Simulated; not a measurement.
# Gd and La sharing the Gd sites of Gd2SO2

Computed with a plane-wave PAW code (scalar-relativistic, PAW set soft_2): PBEsol, collinear spin where a start has a moment, 420 eV cutoff, k-mesh 2×3×3.

End member Gd2SO2, relaxed:

```cif
data_structure
_symmetry_space_group_name_H-M 'P-3m1'
_symmetry_Int_Tables_number 164
_cell_length_a 3.8179
_cell_length_b 3.8179
_cell_length_c 6.5947
_cell_angle_alpha 90.000
_cell_angle_beta 90.000
_cell_angle_gamma 120.000
_cell_volume 83.25
loop_
_atom_site_label
_atom_site_type_symbol
_atom_site_symmetry_multiplicity
_atom_site_Wyckoff_symbol
_atom_site_fract_x
_atom_site_fract_y
_atom_site_fract_z
_atom_site_occupancy
Gd1 Gd 2 d 0.33333 0.66667 0.28074 1
O1 O 2 d 0.33333 0.66667 0.62948 1
S1 S 1 a 0.00000 0.00000 0.00000 1
```

The end members, relaxed in this structure: Gd: 16.65 Å³ an atom, gap 1.98 eV; La: 19.22 Å³ an atom, gap 2.96 eV. The 6 Gd sites of a small cell are then shared in one or more ways, and cell and atoms relax.

Q: What does mixing cost, and does the volume follow the mean of the end members?

A: 

| sites taken | mixing energy (meV a mixed site) | volume (Å³ an atom) | volume over the mean of the ends (%) | gap (eV) | gap over the mean of the ends (eV) | moment (μB) |
| --- | --- | --- | --- | --- | --- | --- |
| 1 Gd, 5 La | 16 | 18.79 | 0.0 | 2.66 | -0.14 | 7.0 |
| 4 Gd, 2 La | 24 | 17.50 | 0.0 | 2.22 | -0.09 | 28.0 |
| 4 Gd, 2 La | 30 | 17.50 | 0.0 | 2.24 | -0.06 | 28.0 |

Every mixed cell lies above the end members, so without entropy the two would rather stay apart in this structure. As a regular solution, energy = Ω x (1 − x), this gives Ω of 106 to 137 meV a site; such a solution mixes fully above Ω/2k, here about 700 K, by these few small cells.

One relaxed mixed cell (La2Gd4S3O6):

```
mixed
1.0
     0.0037    0.0021   -6.6948
     5.8306    3.3665   -0.0043
    -0.0029   -6.7280    0.0021
La Gd O S
2 4 6 3
Direct
  0.7237 0.3336 0.3328
  0.2742 0.9982 0.3328
  0.7155 0.9990 0.6677
  0.7155 0.6641 0.9979
  0.2823 0.6677 0.6677
  0.2823 0.3328 0.9979
  0.3671 0.3430 0.3328
  0.3711 0.9993 0.6758
  0.3711 0.6562 0.9898
  0.6268 0.6755 0.6759
  0.6268 0.3324 0.9898
  0.6307 0.9889 0.3328
  0.9989 0.3394 0.6799
  0.9989 0.9924 0.9858
  0.9989 0.6659 0.3328
```

Caveats: Gd without a U keeps its half-filled shell, but its 4f levels lie too near the Fermi level; open f or d shells may hold a state above the lowest; a small cell repeats its arrangement periodically, so this isn't a truly random crystal; the end members kept the symmetry of the structure while the mixed cells were free to distort, which can lower these; an end member made by putting another element on the site need not exist, and other phases weren't compared; gaps are taken on the k mesh.

Wall-clock times, where recorded: PBEsol single point (2 runs, 15 atoms), 2.4 to 6.8 s each; PBEsol cell relaxation (5 runs, 5 to 15 atoms), 3.8 to 67 s each. They ran on 8 threads of Intel Xeon Platinum 8259CL (Skylake/Cascade Lake). Launch command: `dft run input.yaml --threads 8 --pin off --max-ram 14336MiB --backend cpu --events-out ev --progress --plain --runs-dir out`. This isn't a like-for-like benchmark. The hosts were shared, and the program was a development build.
